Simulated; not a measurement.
Several occupations of a fcc lattice at one composition, 4 Ni, 4 Cu, 4 Co. Sites, in fractions of the cell -3.559 -3.559 0.000; 0.000 3.559 3.559; -3.559 3.559 -3.559 Å:

| cell | sites |
| --- | --- |
| all | Co (0.17 0.33 0.33) |
| 1 | Co (0.00 0.50 0.00), Co (0.50 0.50 0.00), Co (0.67 0.83 0.33), Cu (0.17 0.83 0.33), Cu (0.33 0.17 0.67), Cu (0.50 0.00 0.00), Cu (0.67 0.33 0.33), Ni (0.00 0.00 0.00), Ni (0.33 0.67 0.67), Ni (0.83 0.17 0.67), Ni (0.83 0.67 0.67) |
| 2 | Co (0.00 0.00 0.00), Co (0.67 0.33 0.33), Co (0.83 0.67 0.67), Cu (0.00 0.50 0.00), Cu (0.33 0.17 0.67), Cu (0.50 0.00 0.00), Cu (0.67 0.83 0.33), Ni (0.17 0.83 0.33), Ni (0.33 0.67 0.67), Ni (0.50 0.50 0.00), Ni (0.83 0.17 0.67) |
| 3 | Co (0.33 0.17 0.67), Co (0.33 0.67 0.67), Co (0.83 0.17 0.67), Cu (0.00 0.00 0.00), Cu (0.00 0.50 0.00), Cu (0.50 0.50 0.00), Cu (0.83 0.67 0.67), Ni (0.17 0.83 0.33), Ni (0.50 0.00 0.00), Ni (0.67 0.33 0.33), Ni (0.67 0.83 0.33) |

Each was relaxed without symmetry on coarser meshes and computed once more. Theory: DFT PBE, scalar-relativistic, plane waves, PAW.

Settings: cutoff 420 eV, Γ-centred mesh 8×8×6 on the computed 12-atom cell, Gaussian smearing of 0.10 eV; collinear spin from starting moments 1.86 1.88 1.9 1.88 0.61 0.6 0.58 0.63 0 0 0 0 μB.

Warren–Cowley parameters of the first shell of the sublattice with most elements (negative: unlike neighbours preferred):
```csv
cell,Co-Cu,Co-Ni,Cu-Ni
1,-0.12,0.00,0.00
2,-0.19,-0.19,-0.31
3,0.06,0.06,0.06
```

Forces of up to 0.02 eV/Å remain on the final mesh.

**Question.** Which occupation is lowest in energy, and by how much?

**Answer.** Cell 3.
```csv
cell,E − E(lowest) (meV/atom),V (Å³/atom)
3,0.0,11.24
1,14.0,11.24
2,33.4,11.25
```

The final mesh leaves forces up to 0.02 eV/Å and stresses up to 0.3 GPa: the relaxation ran on a coarser mesh, so the cell's shape, its bonds and its energy belong partly to that mesh.

Cost: 6 runs of about 72 core-minutes in all (earlier runs that led there not counted), on Intel Xeon 6975P-C (Granite Rapids) (shared hosts).